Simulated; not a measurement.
The calculation used an electronic-structure code, DFT PBE, scalar-relativistic, plane waves, PAW. All cells share a 420 eV cutoff and Γ-centred k meshes spaced at most about 0.3 Å⁻¹ (about 0.25 or finer for metals, 2π included). Spin is collinear.

Each guess is relaxed in cell and atoms at zero pressure, on a coarse mesh first where it starts far from rest and then on a converged one. The steps can't lower the symmetry of the start, but it can rise. Energies are static (0 K, no zero-point motion).

Two unrelaxed guesses for CaVC4N4:

Guess 1. (collinear spin from parallel moments)

```xyz
10
Lattice="6.1165 0.0000 0.0000 0.0000 6.1165 0.0000 0.0000 0.0000 6.1165" Properties=species:S:1:pos:R:3 pbc="T T T"
Ca    3.0582    3.0582    3.0582
V     0.0000    0.0000    0.0000
C     1.1068    1.1068    1.1068
C     1.1068    5.0097    5.0097
C     5.0097    1.1068    5.0097
C     5.0097    5.0097    1.1068
N     1.7823    1.7823    1.7823
N     1.7823    4.3342    4.3342
N     4.3342    1.7823    4.3342
N     4.3342    4.3342    1.7823
```

Guess 2. (collinear spin from parallel moments)

```xyz
10
Lattice="6.1009 0.0000 0.0000 0.0000 6.1009 0.0000 0.0000 0.0000 6.1009" Properties=species:S:1:pos:R:3 pbc="T T T"
Ca    0.0000    0.0000    0.0000
V     3.0504    3.0504    3.0504
C     1.2159    1.2159    1.2159
C     1.2159    4.8850    4.8850
C     4.8850    1.2159    4.8850
C     4.8850    4.8850    1.2159
N     1.8914    1.8914    1.8914
N     1.8914    4.2095    4.2095
N     4.2095    1.8914    4.2095
N     4.2095    4.2095    1.8914
```

Question: Which guess leads to the lower structure, and by how much?

Answer: Guess 1 ends lower, by 82 meV/atom. Guess 1: P-43m at 22.9 Å³/atom → P-43m at 26.9 Å³/atom; Guess 2: P-43m at 22.7 Å³/atom → P-43m at 27.9 Å³/atom. The shortest distance is 1.17 Å (C–N) in the end of guess 1 and 1.18 Å (C–N) in the end of guess 2. End of guess 1. Conventional cell: a = 6.455 Å. Ca has 4 N at 2.35 Å; V is surrounded by 4 C at 2.07 Å; C has 1 N at 1.17 Å and 1 V at 2.07 Å; around N lie 1 C at 1.17 Å and 1 Ca at 2.35 Å. End of guess 2. Conventional cell: a = 6.535 Å. Ca is surrounded by 4 C at 2.50 Å; V has 4 N at 1.98 Å; C is surrounded by 1 N at 1.18 Å and 1 Ca at 2.50 Å; N has 1 C at 1.18 Å and 1 V at 1.98 Å.

Ends held by symmetry can be saddle points. Even the lowest of the cells shown lies +0.05 eV/atom against the elements. In such compounds of V a zero gap at this level may well be an artefact, since no Hubbard U is applied. Another magnetic order may lie lower. Some types were kept out of the candidates beforehand, so the set may lack a known form.
